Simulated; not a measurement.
## Notes on Ba3In2Br2O5

```xyz
12
Lattice="0.0835 4.1798 0.0149 4.2028 0.0835 0.0488 1.9948 2.0864 -12.6310" Properties=species:S:1:pos:R:3 pbc="T T T"
Ba    2.0934    2.2202    0.0144
Ba    2.0502    2.1296   -3.9493
Ba    4.2676    4.2974   -8.6765
In    2.0749    2.1110  -10.6281
In    4.3079    4.2460   -1.8948
Br    1.9914    2.0771   -7.4447
Br    4.1922    4.2374   -5.1296
O     2.0693    4.2034  -10.4177
O     4.0996    2.1998  -10.3547
O     4.2423    2.3022   -2.2142
O     2.1887    4.2210   -2.2420
O     4.1632    0.0946    0.0401
```

The numbers come from plane-wave PAW DFT: r2SCAN, no spin polarisation, 500 eV, 4×4×2 (shifted by 0.5, 0, 0 steps) k points, fermi-dirac occupations (width 0.1 eV). Nothing was relaxed.

Charges: Bader charges in e: Ba +1.51 to +1.58, In +1.90, Br -0.75, O -1.38. In the mean In gives up most and O takes most.
Formation energy: -2.34 eV an atom against the elements' usual phases (free molecules for gases, crystals otherwise, with no correction for O₂ or N₂), so it is bound against them; other compounds may still compete. Relaxing would lower it.
Forces: The largest is on In5: 3.03 eV/Å, components (-0.45, 2.38, -1.82). It makes 126° with the line to a nearest neighbour, O12 at 1.95 Å.
Contacts: In–O at 1.95 Å: least valence density 0.78 e/Å³ and ELF 0.16 there. Ba–O at 2.62 Å: least valence density 0.27 e/Å³ and ELF 0.13 there, a closed-shell (ionic or weak) contact. Br–Ba at 3.14 Å: least valence density 0.17 e/Å³ and ELF 0.11 there, a closed-shell (ionic or weak) contact. Both are smooth PAW fields, read partly inside the augmentation spheres.
Band edges: Within 0.7 eV of the edges, the states project mainly on O p (92 %) below the gap and on In s (43 %) and O s (14 %) above it.
Electronic structure: The gap on the k mesh is 2.94 eV; the mesh may miss the band edges, so the true gap of this level can be smaller.
Stress: The pressure is 8.0 GPa (compression positive), so with the atoms held at these fractions the cell would first expand; the forces are large, so a full relaxation may end otherwise. The principal stresses 4.9, 7.7, 11.4 GPa differ, so its shape would change too.

Origin: a known structure type with other elements, at an estimated volume, so it need not be a known compound. Caveats: an odd or shifted mesh can miss the band edges, so this level's true gap may be smaller; atoms or cell far from equilibrium.

Timing: the run behind this (12 atoms in its input) needed 3.1 min (wall time) on one thread (processor not recorded). The program was a development build.
